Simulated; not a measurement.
The base level is the program, DFT PBE, scalar-relativistic, plane waves, PAW. Cutoff 420 eV, Γ-centred meshes of about 0.25 Å⁻¹ or finer for metals and 0.3 Å⁻¹ for insulators (2π included), Gaussian smearing. No spin polarisation.

Structures of GeN, relaxed with PBE:

A.

Space group R-3m:H (No. 166). a = 3.093 Å, b = 3.093 Å, c = 21.858 Å, α = 90.00°, β = 90.00°, γ = 120.00°
| atom | site | symmetry | x | y | z |
| --- | --- | --- | --- | --- | --- |
| Ge | 6c | 3m | 0.3333 | 0.6667 | 0.7248 |
| N | 6c | 3m | 0.0000 | 0.0000 | 0.7542 |

B.

Space group P6_3/mmc (No. 194). a = 3.082 Å, b = 3.082 Å, c = 14.758 Å, α = 90.00°, β = 90.00°, γ = 120.00°
```
atom  site  symmetry       x       y       z
  Ge    4f       3m. 0.3333  0.6667  0.3368
   N    4f       3m. 0.6667  0.3333  0.3808
```

With PBE the energies per atom relative to A are: B −11 meV.

Question: What do the differences become with r2SCAN (500 eV) at these PBE geometries?

Answer: The order stays B < A.

```
cell     group  coarse PBE screen (meV/atom, to 10)  PBE, fine mesh (meV/atom)  r2SCAN at the PBE cell (meV/atom)  r2SCAN pressure (GPa)  gap PBE (eV)  gap r2SCAN (eV)
   A      R-3m                                    0                          0                                  0                   -5.0          0.69             1.03
   B  P6_3/mmc                                  -10                        -11                                -11                   -4.9          0.90             1.24
```

Energies count from A, gaps are read on the mesh, and pressure is positive in compression.

Even the lowest cell shown lies +0.17 eV/atom against the elements' standard structures at this level. No dispersion correction is applied, so the spacing and binding between layers, chains or molecules are poorly described (R-3m, P6_3/mmc), and this can change margins and order among such cells. Kohn–Sham gaps at this level usually fall short of measured ones. With atoms moved at random, B came back. A had no clear such test and can be a saddle point.

Wall time of the runs with 4 to 8 atoms in the input, where recorded: r2SCAN single point (2 runs), 27 to 40 s each; PBE cell relaxation (2 runs), 35 s to 3.7 min each. They ran on one thread of AMD EPYC 7R43 (Zen 3). Launch command: `dft run input.yaml --threads 1 --pin off --max-ram 2560MiB --backend cpu --events-out ev --progress --plain --runs-dir out`. The times give a sense of scale, and aren't a controlled comparison. The hosts were shared, and the program was a development build.
